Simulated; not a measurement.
**Is this Mg2Zn3S5 stable against decomposition?**

All numbers below come from an electronic-structure code, DFT PBE, scalar-relativistic, plane waves, PAW. Settings: cutoff 420 eV, Γ-centred meshes spaced at most about 0.3 Å⁻¹ (2π included), Gaussian smearing. No spin polarisation.

The zero of energy is the elements' standard structures at the same level; no fitted shifts are applied.

These are static total energies at zero pressure. The reference form of S is held partly by dispersion forces, which this level lacks.

The competitors are the elements and 17 reference phases of this chemical system (from databases or known types, among them Mg15Zn, Mg2Zn, Mg2Zn11, Mg3Zn, Mg5Zn, MgS, MgS2, MgS3), relaxed at the same level; some compounds that the Crystallography Open Database lists (Mg21Zn25, Mg4Zn7) aren't among them, so the margin is a lower bound.

The candidate was reached from: Mg and Zn ordered on zinc blende sites.

Space group I-4m2 (No. 119). a = 3.916 Å, b = 3.916 Å, c = 27.799 Å, α = 90.00°, β = 90.00°, γ = 90.00°
```
atom  site  symmetry       x       y       z
  Mg    4e      2mm. 0.5000  0.5000  0.1010
  Zn    4e      2mm. 0.0000  0.0000  0.2020
  Zn    2a      -4m2  0.0000  0.0000  0.0000
   S    2d      -4m2  0.5000  0.0000  0.2500
   S    4f      2mm. 0.0000  0.5000  0.3460
   S    4f      2mm. 0.5000  0.0000  0.4519
```

Task: Is it stable, and against what?

Result: Not stable. Its formation energy is -1.055 eV/atom. The lowest competing mixture at this composition is this:

| phase | space group | source | share of atoms | ΔE_f (eV/atom) |
| --- | --- | --- | --- | --- |
| MgS | Fm-3m (No. 225) | textbook type | 0.4000 | -1.444 |
| ZnS | F-43m (No. 216) | COD | 0.6000 | -0.822 |

The mixture lies at -1.071 eV/atom, and the candidate lies at least 16 meV/atom above it. The candidate matches no cell in the subsets of the Crystallography Open Database and the Materials Project at hand. Whether it is a true minimum wasn't tested by phonons.
